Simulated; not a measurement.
Method: DFT PBE, scalar-relativistic, plane waves, PAW. All cells share a 420 eV cutoff and Γ-centred k meshes spaced at most about 0.3 Å⁻¹ (about 0.25 or finer for metals, 2π included). Collinear spin in cells that started with moments and kept them past the coarse steps, no spin elsewhere.

Each of these unrelaxed guesses is relaxed in cell and atoms within its symmetry. A guess keeps its type if space group and coordination stay and the shape of the cell changes little (axis ratios within about 15 %, angles within 6°); the volume may change.

1. Hf2H3

```
CELL_PARAMETERS angstrom
3.46664 0.00000 0.00000
-1.73332 3.00220 0.00000
0.00000 0.00000 6.76812
ATOMIC_POSITIONS crystal
Hf 0.00000 0.00000 0.22947
Hf 0.00000 0.00000 0.77053
H 0.33333 0.66667 0.00000
H 0.66667 0.33333 0.00000
H 0.00000 0.00000 0.50000
```

2. GdTiO (collinear spin from parallel moments)

```
CELL_PARAMETERS angstrom
3.50435 0.00000 0.00000
0.00000 3.50435 0.00000
0.00000 0.00000 3.69602
ATOMIC_POSITIONS crystal
Gd 0.00000 0.00000 0.00000
Ti 0.50000 0.50000 0.50000
O 0.50000 0.50000 0.00000
```

3. Mg3Cd2O5

```
CELL_PARAMETERS angstrom
1.72153 0.99392 14.05619
-1.72153 0.99392 14.05619
0.00000 -1.98785 14.05619
ATOMIC_POSITIONS crystal
Mg 0.40000 0.40000 0.40000
Mg 0.00000 0.00000 0.00000
Mg 0.60000 0.60000 0.60000
Cd 0.20000 0.20000 0.20000
Cd 0.80000 0.80000 0.80000
O 0.70000 0.70000 0.70000
O 0.30000 0.30000 0.30000
O 0.90000 0.90000 0.90000
O 0.50000 0.50000 0.50000
O 0.10000 0.10000 0.10000
```

4. AlCu5

```
CELL_PARAMETERS angstrom
4.40249 0.00000 0.00000
0.00000 4.40249 0.00000
0.00000 0.00000 4.13627
ATOMIC_POSITIONS crystal
Al 0.50000 0.50000 0.00000
Cu 0.27090 0.00000 0.50000
Cu 0.72910 0.00000 0.50000
Cu 0.00000 0.27090 0.50000
Cu 0.00000 0.72910 0.50000
Cu 0.00000 0.00000 0.00000
```

5. Zr2NbC2

```
CELL_PARAMETERS angstrom
4.41422 0.00000 0.00000
-2.20711 3.82282 0.00000
0.00000 0.00000 9.37345
ATOMIC_POSITIONS crystal
Zr 0.33333 0.66667 0.99841
Zr 0.66667 0.33333 0.49841
Zr 0.66667 0.33333 0.00159
Zr 0.33333 0.66667 0.50159
Nb 0.33333 0.66667 0.25000
Nb 0.66667 0.33333 0.75000
C 0.00000 0.00000 0.25000
C 0.00000 0.00000 0.75000
C 0.00000 0.00000 0.00000
C 0.00000 0.00000 0.50000
```

Question: Which guesses survive the relaxation?

Answer: Guesses 1, 2 and 3 keep their type.

| guess | kept | start group | end group | V start (Å³/atom) | V end | b/a and c/a, end over start | nearest neighbours start | nearest neighbours end |
| --- | --- | --- | --- | --- | --- | --- | --- | --- |
| 1 | yes | P6/mmm | P6/mmm | 14.1 | 11.6 | 1.00, 1.07 | H 2/3, Hf 1 | H 2/3, Hf 1 |
| 2 | yes | P4/mmm | P4/mmm | 15.1 | 16.6 | 1.00, 1.09 | Gd 4, O 2, Ti 2 | Gd 4, O 2, Ti 2 |
| 3 | yes | R-3m | R-3m | 14.4 | 11.2 | 1.00, 1.02 | Cd 6, Mg 6, O 6 | Cd 6, Mg 6, O 6 |
| 4 | no | P4/mmm | P4/mmm | 13.4 | 16.6 | 1.00, 0.43 | Al 20, Cu 2/8 | Al 2, Cu 5/10 |
| 5 | no | P6_3/mmc | P6_3/mmc | 15.8 | 16.1 | 1.00, 2.10 | C 5/8, Nb 5, Zr 7 | C 3/6, Nb 3, Zr 3 |

Neighbours count within 15 % of an atom's shortest distance; end groups are read at 0.02 Å (0.05 Å in metals).

These runs have no spin–orbit coupling, which can matter for Hf. A magnetic state wasn't ruled out in cells without spin, among them Hf2H3 P6/mmm. The 4f shell of Gd is treated without a Hubbard U, which places its levels poorly. The magnetic state reached may not be the lowest. Cells relaxed within their symmetry can be saddle points.

In counts of neighbours, a slash parts the counts of unlike sites.

Time and hardware: 5 of the runs behind this (PBE cell relaxation; inputs of 3 to 10 atoms) took 1.7 to 7.3 min of wall time each (median 4.3 min), on 1 to 4 threads of Intel Xeon at 2.5 GHz (Skylake/Cascade Lake). Launch command of the longest: `dft run input.yaml --threads 1 --pin off --max-ram 2560MiB --backend cpu --events-out ev --progress --plain --runs-dir out`. The hosts were shared, so the times are rough. The program was a development build.
